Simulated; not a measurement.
**SnPb₅Se₆ and its competing phases**

These are results of DFT PBE, scalar-relativistic, plane waves, PAW, not measurements. All cells share a 420 eV cutoff and Γ-centred k meshes spaced at most about 0.3 Å⁻¹ (2π included). No spin polarisation.

Formation energies are uncorrected and refer to the elements' standard structures at the same level. The references include grey tin.

These are static total energies at zero pressure. Weakly bound directions are ill-defined at this level, which has no dispersion term (SnSe Pnma). These runs have no spin–orbit coupling, which can matter for Pb. The reference form of Se is held partly by dispersion forces, which this level lacks.

The competitors are the elements and 6 reference phases of this chemical system (from databases or known types: PbSe, Sn3Pb, SnPb, SnPb3, SnSe, SnSe2), relaxed at the same level; other known phases may be missing.

The candidate was reached from: Sn and Pb ordered on rock salt sites.

```
CELL_PARAMETERS angstrom
4.37954 0.00000 0.00000
0.00000 4.37954 0.00000
0.00000 0.00000 18.58142
ATOMIC_POSITIONS crystal
Sn 0.00000 0.00000 0.00000
Pb 0.50000 0.50000 0.83457
Pb 0.00000 0.00000 0.66762
Pb 0.50000 0.50000 0.50000
Pb 0.00000 0.00000 0.33238
Pb 0.50000 0.50000 0.16543
Se 0.00000 0.00000 0.83644
Se 0.50000 0.50000 0.66711
Se 0.00000 0.00000 0.50000
Se 0.50000 0.50000 0.33289
Se 0.00000 0.00000 0.16356
Se 0.50000 0.50000 0.00000
```

Q: Is it stable, and against what?

A: Too close to call. Its formation energy is -0.541 eV/atom. The lowest competing mixture at this composition is this:

```tsv
phase	space group	source	share of atoms	ΔE_f (eV/atom)
PbSe	Fm-3m (No. 225)	Materials Project	0.8333	-0.565
SnSe	Pnma (No. 62)	COD	0.1667	-0.439
```

The mixture lies at -0.544 eV/atom, and the candidate lies level with it within the noise. The candidate matches no cell in the subsets of the Crystallography Open Database and the Materials Project at hand.
